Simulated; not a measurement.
The calculation used DFT PBE, scalar-relativistic, plane waves, PAW. Settings: cutoff 420 eV, Γ-centred meshes spaced at most about 0.3 Å⁻¹, and about 0.25 Å⁻¹ or finer for metals (2π included), Gaussian smearing. No spin polarisation.

Formation energies are uncorrected and refer to the elements' standard structures at the same level (N₂ as a molecule).

All energies are static (0 K, no zero-point motion). Larger cells and other orderings weren't all tried, so the list isn't exhaustive. No dispersion correction is applied, so the spacing and binding between layers, chains or molecules are poorly described.

A search for Si3N2 gave 6 distinct relaxed structures. Coordination counts N atoms around Si (those within 1.25 times the shortest such distance or 1.15 times the sum of covalent radii; the shortest distance is added where it is long for a bond; a slash parts the counts of unlike sites). Cells relaxed within their symmetry can be saddle points.

Question: Which structure of Si3N2 came out lowest?

Answer: The one with space group P-3m1 (No. 164), reached from: anti-A-type sesquioxide type (P-3m1). It has a = 2.860 Å, c = 9.440 Å, 13.4 Å³/atom, no gap on the mesh. Si on a site of symmetry -3m is surrounded by 12 Si at 2.76–2.86 Å; Si on a site of symmetry 3m is surrounded by 3 N at 1.76 Å and 9 Si at 2.76–2.86 Å; N is surrounded by 3 Si at 1.76 Å. Its energy over the elements is −0.25 eV/atom. It lies below the elements, which doesn't yet make it stable against other compounds or structures. An observed structure of this formula, if there is one, may be missing.

```
CELL_PARAMETERS angstrom
2.86035 0.00000 0.00000
-1.43017 2.47713 0.00000
0.00000 0.00000 9.43982
ATOMIC_POSITIONS crystal
Si 0.00000 0.00000 0.00000
Si 0.33333 0.66667 0.76608
Si 0.66667 0.33333 0.23392
N 0.33333 0.66667 0.29756
N 0.66667 0.33333 0.70244
```

Question: How much higher is the R-3m structure with 12.6 Å³/atom and coordination Si 2 (reached from: anti-corundum type (R-3c), changed on relaxing)?

Answer: 0.78 eV/atom. It has no gap on its mesh.

Question: How much higher is the R-3m structure with 11.9 Å³/atom and coordination Si 3/6 from 3.0 Å (reached from: anti-tetradymite type (R-3m))?

Answer: 178 meV/atom. It has no gap on its mesh.

Some types were kept out of the candidates beforehand, so the set may lack a known form.
